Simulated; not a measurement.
# ZrTi2O6: stable or not

The structure comes from a generated guess, relaxed at this level; another structure or a mixture of phases may lie lower.

Level of theory: DFT PBE, scalar-relativistic, plane waves, PAW. Settings of the last relaxation (9-atom cell): 420 eV, 6×6×4 k points, Gaussian smearing of 0.02 eV, no spin polarisation.

```
CELL_PARAMETERS angstrom
5.20089 -2.90635 0.00000
5.20089 2.90635 0.00000
-0.02240 0.00000 6.48835
ATOMIC_POSITIONS crystal
Zr 0.49687 0.50313 0.00000
Ti 0.00128 0.49840 0.33809
Ti 0.50160 0.99872 0.66191
O 0.79844 0.42471 0.17631
O 0.78707 0.77553 0.50545
O 0.41955 0.80457 0.82513
O 0.57529 0.20156 0.82369
O 0.22447 0.21293 0.49455
O 0.19543 0.58045 0.17487
```

Energies over the elements count from the elements' standard structures at the same level (O₂ as a molecule), with no fitted energy shifts.

**Question.** These tests were run: energy against the elements; phonons at Γ. What do they show?

**Answer.**

| test | result |
| --- | --- |
| energy against the elements | −3.072 eV/atom |
| phonons at Γ | lowest optical mode 21 cm⁻¹ |

It fails none of these tests. Other phases of the system weren't compared here, so this isn't yet thermodynamic stability. Phonons away from Γ weren't computed.

The run for the phonons used a 6×6×4 k mesh.

Wall times, where recorded: PBE single point (9 atoms), 14 s; PBE cell relaxation (2 runs, 9 atoms), 96 s to 4.1 min each; PBE phonon run, 4.6 min. They ran on 4 threads of Intel Xeon 6975P-C (Granite Rapids). Each time covers all that its run computed. The hosts were shared, so the times are rough. The program was a development build.
